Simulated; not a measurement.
This guess for CrSi₆Mo₂ is about to be relaxed.

```
CELL_PARAMETERS angstrom
-1.67619 4.11766 5.02856
1.67619 -4.11766 5.02856
1.67619 4.11766 -5.02856
ATOMIC_POSITIONS crystal
Cr 0.00000 0.00000 0.00000
Si 0.66700 0.00000 0.66700
Si 0.00033 0.33333 0.66700
Si 0.33367 0.66667 0.66700
Si 0.33300 0.00000 0.33300
Si 0.66633 0.33333 0.33300
Si 0.99967 0.66667 0.33300
Mo 0.33333 0.33333 0.00000
Mo 0.66667 0.66667 0.00000
```

Computed with DFT PBE, scalar-relativistic, plane waves, PAW. Cutoff 420 eV, Gaussian smearing, Γ-centred meshes. Cell and atoms relax first on a coarse mesh and then on a finer one. In between, the cell is made exact in the group found at 0.06 Å. In metals the finer mesh still leaves noise of several meV/atom or more. The steps can't lower the symmetry of their start. Collinear spin, starting moments Cr 3.0 μB; they died out on the coarse mesh, so the last step has no spin.

A guess keeps its type if space group and coordination stay and the shape of the cell changes little (axis ratios within about 15 %, angles within 6°); the volume may change.

Task: Will the relaxed cell still be of the starting type?

Result: It keeps its type. The symmetry stays Immm (No. 71). The volume per atom shrinks by 15.3 %, from 15.4 to 13.1 Å³. The shortest distance goes from 2.74 Å (Si–Si) to 2.51 Å (Si–Si). Counting neighbours within 15 % of an atom's shortest distance, the start has Cr 10, Mo 10, Si 10 and the end Cr 10, Mo 10, Si 10.

The last run used a 12×12×12 mesh for its 9-atom cell and Gaussian smearing of 0.10 eV. Trial moments died out on the coarse mesh, so the last step has no spin; another magnetic start might hold. A later test with randomly moved atoms came back to the same energy, though modes that don't fit the test's cell weren't probed.

Wall-clock times with 9 atoms in the input, where recorded: PBE single point, 66 s; PBE cell relaxation (2 runs), 4 to 4.4 min each. They ran on 4 threads of AMD EPYC (Zen 3). Launch command: `dft run input.yaml --threads 4 --pin off --max-ram 8192MiB --backend cpu --events-out ev --progress --plain --runs-dir out`. The times give a sense of scale, and aren't a controlled comparison. The hosts were shared, and the program was a development build.
